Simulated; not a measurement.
Computed with DFT PBE, scalar-relativistic, plane waves, PAW, and for the lanthanide a 4f-in-core norm-conserving potential. All cells share a 690 eV cutoff and Γ-centred k meshes spaced at most about 0.3 Å⁻¹ (about 0.25 or finer for metals, 2π included). Spin is collinear.

Each guess is relaxed in cell and atoms at zero pressure, on a coarse mesh first where it starts far from rest and then on a converged one. The steps can't lower the symmetry of the start, but it can rise. Energies are static (0 K, no zero-point motion).

Two unrelaxed guesses for HoNbTe₃:

A.

```xyz
5
Lattice="5.2164 0.0000 0.0000 0.0000 5.2164 0.0000 0.0000 0.0000 5.2164" Properties=species:S:1:pos:R:3 pbc="T T T"
Ho    2.6082    2.6082    2.6082
Nb    0.0000    0.0000    0.0000
Te    2.6082    2.6082    0.0000
Te    0.0000    2.6082    2.6082
Te    2.6082    0.0000    2.6082
```

B.

```xyz
5
Lattice="5.2069 0.0000 0.0000 0.0000 5.2069 0.0000 0.0000 0.0000 5.2069" Properties=species:S:1:pos:R:3 pbc="T T T"
Ho    0.0000    0.0000    0.0000
Nb    2.6035    2.6035    2.6035
Te    0.0000    2.6035    2.6035
Te    2.6035    0.0000    2.6035
Te    2.6035    2.6035    0.0000
```

Question: Do they relax into the same structure? If not, which is lower?

Answer: No. B ends lower, by 0.52 eV/atom. A: Pm-3m at 28.4 Å³/atom → Pm-3m (cubic perovskite type) at 37.6 Å³/atom; B: Pm-3m at 28.2 Å³/atom → Pm-3m (cubic perovskite type) at 31.8 Å³/atom. Counting Te atoms around Ho and Nb (those within 1.25 times the shortest such distance or 1.15 times the sum of covalent radii, 1.27 where that leaves under three; the shortest distance is added where it exceeds 1.18 times the sum of covalent radii), the end of A has Ho 6, Nb 12 from 4.0 Å and the end of B has Ho 12, Nb 6. End of A. Conventional cell: a = 5.726 Å. Ho has 6 Te at 2.86 Å; around Nb lie 12 Te at 4.05 Å; around Te lie 2 Ho at 2.86 Å, 4 Nb at 4.05 Å and 8 Te at 4.05 Å. End of B. Conventional cell: a = 5.417 Å. Around Ho lie 12 Te at 3.83 Å; Nb is surrounded by 6 Te at 2.71 Å; Te is surrounded by 2 Nb at 2.71 Å, 4 Ho at 3.83 Å and 8 Te at 3.83 Å.

Ends held by symmetry can be saddle points. Neither end is the lowest form computed: that has space group P6_3/mmc (No. 194) and lies 0.33 eV/atom below the better end. These runs have no spin–orbit coupling, which can matter for Te. The magnetic state reached may not be the lowest. Some types were kept out of the candidates beforehand, so the set may lack a known form.

The lanthanide is trivalent by construction, without f bands, f moments or other valences.
